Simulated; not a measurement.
ZrO₂ in the fluorite structure (r2SCAN geometry), in the program:

```cif
data_structure
_symmetry_space_group_name_H-M 'P 1'
_symmetry_Int_Tables_number 1
_cell_length_a 3.5988
_cell_length_b 3.5988
_cell_length_c 3.5988
_cell_angle_alpha 60.000
_cell_angle_beta 60.000
_cell_angle_gamma 60.000
_cell_volume 32.96
loop_
_atom_site_label
_atom_site_type_symbol
_atom_site_fract_x
_atom_site_fract_y
_atom_site_fract_z
_atom_site_occupancy
Zr1 Zr 0.00000 0.00000 0.00000 1
O1 O 0.25000 0.25000 0.25000 1
O2 O 0.75000 0.75000 0.75000 1
```

G0W0@PBE with 123 empty bands, a screening cutoff of 140 eV and a 4×4×4 mesh (PAW, contour deformation) gives 4.741 eV over the mesh points, from a PBE gap of 3.361 eV; it sums over 135 bands with 137 plane waves in the screening and a wave cutoff of 420 eV. No extrapolation in bands, cutoff or mesh was made for G0W0. No spin polarisation and no zero-point or thermal motion.

**Question.** Estimate the gap with empty bands 53, screening cutoff 80 eV.

**Answer.** 4.639 eV (-0.102 eV), from a Kohn-Sham gap of 3.361 eV.

**Question.** Estimate the gap with starting point HSE06.

**Answer.** 5.332 eV (+0.591 eV), from a Kohn-Sham gap of 4.980 eV.

Time and hardware: 3 timed runs behind this (inputs of 3 atoms) took 3.2 to 31 s of wall time each, on 2 threads of Arm Neoverse V2. Launch command: `dft run input.yaml --threads 2 --pin off --max-ram 3686MiB --backend cpu --events-out ev --progress --plain --runs-dir out`. The hosts were shared, and the program was a development build.
